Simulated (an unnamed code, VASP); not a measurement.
# TePb (honeycomb PbTe, 1 layer) in two plane-wave programs, part 2 of 2

Wanted: the spread between two codes on one cell, functional and k mesh. Of the first pair: The structure shown is the start of the unnamed-code relaxation below; VASP solves that cell, so the two are compared at the walk's first step.

VASP 6.6.1 and the unnamed code.

So far: The starting structure; the unnamed code: relaxation, PBE; VASP: single point, PBE, start cell, pair 1.

**3. VASP: single point, PBE, start cell, pair 1 (continued)**

Level of this step: PBE; plane waves and PAW (Te, Pb_d) (VASP).

Numbers of over 12 decimals in the logs are rounded to 6 here.

From OUTCAR (step 3):

```text
ion  position               nearest neighbor table
   1  0.667  0.333  0.449-   2 3.00   2 3.00   2 3.00
   2  0.333  0.667  0.551-   1 3.00   1 3.00   1 3.00

  LATTYP: Found a hexagonal cell.
 ALAT       =     4.2900000000
 C/A-ratio  =     3.8927738928

 Subroutine GETGRP returns: Found  6 space group operations
 (whereof  6 operations were pure point group operations)

The static configuration has the point symmetry C_3v.

 Found      7 irreducible k-points:

   k-points           NKPTS =      7   k-points in BZ     NKDIM =      7   number of bands    NBANDS=     16

   dimension x,y,z NGX =    28 NGY =   28 NGZ =  112
   dimension x,y,z NGXF=    56 NGYF=   56 NGZF=  224

   ENCUT  =  400.0 eV  29.40 Ry    5.42 a.u.   7.00  7.00 27.23*2*pi/ulx,y,z

   NELECT =      20.0000    total number of electrons

 k-points in reciprocal lattice and weights: Automatic mesh
   0.00000000  0.00000000  0.00000000       0.028
   0.16666667 -0.00000000  0.00000000       0.167
   0.33333333 -0.00000000  0.00000000       0.167
   0.50000000 -0.00000000  0.00000000       0.083
   0.16666667  0.16666667  0.00000000       0.167
   0.33333333  0.16666667  0.00000000       0.333
   0.33333333  0.33333333  0.00000000       0.056

 dipolmoment           0.000000      0.000000     -0.118329 electrons x Angstroem

 average (electrostatic) potential at core
       1 -95.7798       2 -99.1256

 E-fermi :  -1.5381

 k-point     1 :       0.0000    0.0000    0.0000
  band No.  band energies     occupation
    ...
      6     -13.5136      2.00000
      7      -8.9442      2.00000
      8      -2.7268      2.00000
      9      -2.3621      2.00000
     10      -2.3621      2.00000
     11      -0.7429      0.00000
     12       1.3346      0.00000
     13       1.3346      0.00000
     14       1.7789      0.00000
     15       2.7382      0.00000
    ...

 k-point     2 :       0.1667   -0.0000    0.0000
  band No.  band energies     occupation
    ...
      6     -13.2795      2.00000
      7      -9.0053      2.00000
      8      -3.6665      2.00000
      9      -2.7078      2.00000
     10      -2.6270      2.00000
     11      -0.2909      0.00000
     12       1.0708      0.00000
     13       1.5799      0.00000
     14       2.1499      0.00000
     15       3.0278      0.00000
    ...

 k-point     3 :       0.3333   -0.0000    0.0000
  band No.  band energies     occupation
    ...
      6     -12.6770      2.00000
      7      -9.3798      2.00000
      8      -4.6667      2.00000
      9      -3.2444      2.00000
     10      -2.9896      2.00000
     11      -0.5600      0.00000
     12       1.1169      0.00000
     13       1.7153      0.00000
     14       2.8250      0.00000
     15       3.6783      0.00000
    ...

  Total        0.2571026      0.2571026      0.0570381      0.0000000      0.0000000     -0.0000000
  in kB        1.5475878      1.5475878      0.3433318      0.0000000      0.0000000     -0.0000000
  external PRESSURE =       1.1461691 kB  Pullay stress =       0.0000000 kB

  energy-cutoff  :      400.00
  volume of cell :      266.17
      direct lattice vectors                 reciprocal lattice vectors
     4.290000000  0.000000000  0.000000000     0.233100233  0.134580482  0.000000000
    -2.145000000  3.715249000  0.000000000     0.000000000  0.269160963  0.000000000
     0.000000000  0.000000000 16.700000000     0.000000000  0.000000000  0.059880240

 POSITION                                       TOTAL-FORCE (eV/Angst)
 -----------------------------------------------------------------------------------
      2.14500      1.23842      7.50000        -0.000000     -0.000000     -0.044199
      0.00000      2.47683      9.20000         0.000000      0.000000      0.044199
 -----------------------------------------------------------------------------------
    total drift:                               -0.000000     -0.000181     -0.000023

  FREE ENERGIE OF THE ION-ELECTRON SYSTEM (eV)
  ---------------------------------------------------
  free  energy   TOTEN  =        -7.0985964836 eV

  energy  without entropy=       -7.0985964697  energy(sigma->0) =       -7.09859648

 vacuum level on the upper side and lower side of the slab         1.901         3.244

 total charge
# of ion       s       p       d       tot
------------------------------------------
    1        1.390   1.959   0.018   3.366
    2        1.400   0.727   9.815  11.942
--------------------------------------------------
tot          2.789   2.686   9.833  15.308

[... 3 further parts left out ...]
```

**4. Side by side**

Known differences besides the potentials themselves: the data sets hold 30 valence electrons in the unnamed code (on its default PAW (the set named soft_2) files) and 20 in VASP; the cutoff is 420 eV in the unnamed code and 400 eV in VASP. Total energies have different zeros and are not compared.

Forces (eV/Å; atoms numbered as in POSCAR):

```
atom       unnamed x, y, z          VASP x, y, z
 Te1  0.000, 0.000, -0.028  0.000, 0.000, -0.044
 Pb2   0.000, 0.000, 0.028   0.000, 0.000, 0.044
```

The forces differ by 9.1 meV/Å r.m.s., which is 35.7 % of the r.m.s. force of 0.026 eV/Å (both taken over all components). Where the cell holds vacuum, a pressure given here is an average over it and none of the material.

**5. The unnamed code: relaxation, PBE**

This run makes the geometry at which the two programs are then compared.

The structure compared here is the end of the unnamed-code relaxation.

This is the run of step 2 again, met here at its other cell.

**6. VASP: single point, PBE, cell relaxed in part, pair 2**

The same cell, functional, mesh and smearing now go to VASP, with its own data sets.

Contents of INCAR:

```
SYSTEM = TePb
PREC = Accurate
ENCUT = 500
EDIFF = 1E-06
NELM = 120
ISMEAR = -1
SIGMA = 0.05
LREAL = .FALSE.
ALGO = Normal
GGA = PE
NBANDS = 16
LORBIT = 11
LWAVE = .FALSE.
LCHARG = .FALSE.
ISIF = 2
LDIPOL = .TRUE.
IDIPOL = 3
DIPOL = 0.5 0.5 0.5
LVHAR = .TRUE.
LASPH = .TRUE.
GGA_COMPAT = .FALSE.
EFERMI = MIDGAP
NELMDL = -8
```

Contents of POSCAR:

```
TePb
1.0
    4.3400268466      0.0000000000      0.0000000000
   -2.1700134233      3.7585735023      0.0000000000
    0.0000000000      0.0000000000     16.7000000000
Te Pb
1 1
Direct
    0.6666666667      0.3333333333      0.4496324987
    0.3333333333      0.6666666667      0.5503675013
```

Contents of KPOINTS:

```
Automatic mesh
0
Gamma
6 6 1
0 0 0
```

PAW data sets: Te and Pb_d (PBE family, release 64).

On the command line:

```console
> mpirun -np 1 vasp_std
```

The program printed:

```text
[... set-up lines as in an earlier step ...]
 entering main loop
       N       E                     dE             d eps       ncg     rms          rms(c)
DAV:   1     0.164834883052E+03    0.16483E+03   -0.73753E+03   224   0.889E+02
DAV:   2     0.802507143716E+01   -0.15681E+03   -0.15405E+03   256   0.251E+02
DAV:   3    -0.680551107728E+01   -0.14831E+02   -0.14780E+02   280   0.943E+01
DAV:   4    -0.732257600619E+01   -0.51706E+00   -0.51701E+00   272   0.266E+01
[...]
DAV:  22    -0.710141332794E+01   -0.57555E-05   -0.40068E-07   200   0.147E-03    0.513E-04
DAV:  23    -0.710141684980E+01   -0.35219E-05   -0.41508E-07   192   0.126E-03    0.185E-04
DAV:  24    -0.710141721081E+01   -0.36101E-06   -0.26289E-08   224   0.510E-04
   1 F= -.71014172E+01 E0= -.71014172E+01  d E =-.182952E-07
```

From OUTCAR (step 6):

```text
  Total       -0.0290327     -0.0290327      0.0002558      0.0000000      0.0000000      0.0000000
  in kB       -0.1707520     -0.1707520      0.0015046      0.0000000      0.0000000      0.0000000
  external PRESSURE =      -0.1133331 kB  Pullay stress =       0.0000000 kB

 POSITION                                       TOTAL-FORCE (eV/Angst)
 -----------------------------------------------------------------------------------
      2.17001      1.25286      7.50886         0.000000     -0.000000     -0.006378
     -0.00000      2.50572      9.19114         0.000000      0.000000      0.006378
 -----------------------------------------------------------------------------------
    total drift:                               -0.000000      0.000000      0.000029

  FREE ENERGIE OF THE ION-ELECTRON SYSTEM (eV)
  ---------------------------------------------------
  free  energy   TOTEN  =        -7.1014172108 eV

  energy  without entropy=       -7.1014171925  energy(sigma->0) =       -7.10141720

[... 1 part as in an earlier step ...]

[... 2 further parts left out ...]
[key lines of the parts left out:]
E-fermi :  -1.6798
```

**7. Side by side**

What differs besides the data sets and the points named for the pairs above, as far as they apply: the data sets hold 30 valence electrons in the unnamed code (on its default PAW (the set named soft_2) files) and 20 in VASP; the cutoff is 420 eV in the unnamed code and 500 eV in VASP; the unnamed code's pressure holds a Pulay correction, VASP's none. Total energies have different zeros and are not compared.

The two programs side by side:

```csv
quantity,unnamed code,VASP,difference
pressure (GPa),-0.01,-0.01,0.00
gap on the k mesh (eV),1.607,1.592,+0.015
```

The largest component of a force difference here is 15 meV/Å. A gap on the mesh is an upper bound, since the band edges may lie between its points; neither run holds spin-orbit coupling, which can move the band edges of a compound of Pb. Where the cell holds vacuum, a pressure given here is an average over it and none of the material.

**8. What came out**

| Item | Value |
| --- | --- |
| r.m.s. force difference (single point, PBE, start cell, pair 1) | 9.1 meV/Å |
| difference in gap on the k mesh (single point, PBE, cell relaxed in part, pair 2) | 0.015 eV |
| r.m.s. force difference (single point, PBE, cell relaxed in part, pair 2) | 8.7 meV/Å |

**Reading.** The r.m.s. force difference is 9.1 meV/Å (single point, PBE, start cell, pair 1), within the 12 meV/Å picked in this series as the mark of a large difference. The data sets hold unlike numbers of valence electrons (30 in the unnamed code and 20 in VASP), so part of the differences may come from the potentials. Such differences can come from data sets, numerical settings and the points named under the comparisons, not from the functional's error against experiment.

[Lines on the potential files, build, host, timing and source positions are cut from VASP's logs without a mark.]

[Logs are printed without paths, hosts, clocks, repeated set-up lines and the standing remarks that a program may print on its own settings, such as how far it seeks lower states.]

[Hosts, paths, dates, database ids (printed as entryN), source tags and the programs' standing remarks are cut or masked in the printed files.]

[VASP runs that did not converge can be left out without a line of their own.]
